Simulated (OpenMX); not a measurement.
# CuO under changes of volume

One of the cells (9.643 Å³/atom); the others are scaled copies at fixed shape and fractional positions:

```
CELL_PARAMETERS angstrom
2.83633 0.00000 0.00000
-1.41816 2.45633 0.00000
0.00000 0.00000 2.76811
ATOMIC_POSITIONS crystal
Cu 0.00000 0.00000 0.00000
O 0.66667 0.33333 0.50000
```

Measurements of this composition are mostly on another form, of space group No. 15.

```yaml
Program: OpenMX 3.8.5
Functional: PBE
Potentials_or_basis: OpenMX 2013 PBE set, Cu6.0H-s2p2d1, O6.0-s2p2, fixed grid of 32 × 32 × 36 points
k_mesh: 11 × 11 × 11
Occupations: fermi-dirac, width 0.05 eV
Spin: no spin polarisation
```

```tsv
volume (Å³/atom)	energy over the lowest point (meV/atom)	largest force (eV/Å)
9.064	35.72	0.015
9.257	18.95	0.013
9.450	?	?
9.643	1.63	0.012
9.836	0.00	0.011
10.028	2.49	0.010
10.221	8.55	0.010
```

What does the run at 9.450 Å³/atom give?

Energy over the lowest point 7.80 meV/atom; largest force 0.013 eV/Å.

Worked out: A Birch-Murnaghan fit of order 3 (a polynomial in V^(-2/3)) to the other rows has its minimum at 9.81 Å³/atom with B0 = V·E''(V) = 174 GPa and B' = 4.4 at fixed shape and positions, which overstates the stiffness. It gives 7.77 meV/atom at 9.450 Å³/atom, against the run's 7.80.

Energies are extrapolated to zero smearing.

Caveats: the transition metal has a single d function, too few for pressures, volumes and moments; the basis of atomic orbitals isn't converged, which shifts pressures, moduli and gaps; an odd number of electrons without spin polarisation forces a metal; a magnetic or distorted state may lie lower; the run has no spin polarisation.

Run times: 7 timed runs behind this (PBE single point; inputs of 2 atoms) took 1.7 to 2.3 min of wall time each (median 1.8 min), on one thread of Intel Xeon Platinum 8259CL (Skylake/Cascade Lake). Launch command: `openmx CuO.dat -nt 1 > CuO.std`. The hosts were shared with other jobs.
